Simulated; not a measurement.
## Relaxing chromium (fcc)

Computed with DFT, r2SCAN, plane waves (500 eV) with PAW, scalar-relativistic. (PAW data from PBE, frozen cores regenerated.)

k-point mesh 15×15×15, Fermi-Dirac smearing 0.05 eV, starting moments 1.50 μB. Cell and atoms relax.

Starting structure:

```yaml
crystal:
  lattice:
    - [0.00000, 1.81674, 1.81674]
    - [1.81674, 0.00000, 1.81674]
    - [1.81674, 1.81674, 0.00000]
  atoms:
    - { symbol: Cr, position: [0.00000, 0.00000, 0.00000] }
```

**Question.** The pressure at the start is -6.6 GPa. By how much does the volume change?

**Answer.** From 11.99 to 11.63 Å³ per atom, -3.0 %. The final cell has a = 3.597 Å.

**Question.** How much energy does the relaxation gain?

**Answer.** 8.0 meV per atom.

Path of the relaxation (the plane waves are chosen anew near the end, which can shift the energy a little):

```tsv
step	E − E(final) (meV/atom)	V (Å³/atom)	P (GPa)	max force (eV/Å)
0	8.02	11.993	-6.59	0.000
1	0.24	11.706	-1.60	0.000
2	-0.16	11.616	0.34	0.000
3	-0.16	11.632	0.00	0.000
4	0.00	11.632	-0.01	0.000
```

**Question.** Which magnetic state does it end in?

**Answer.** non-magnetic.

Cost: the r2SCAN relaxation behind this took 57 s of wall time on one thread of Intel Xeon Platinum 8259CL (Skylake/Cascade Lake). The command was `dft run input.yaml --threads 1 --pin off --max-ram 3584MiB --backend cpu --events-out ev --progress --plain --runs-dir out`. The host was shared with other jobs. The program was a development build.
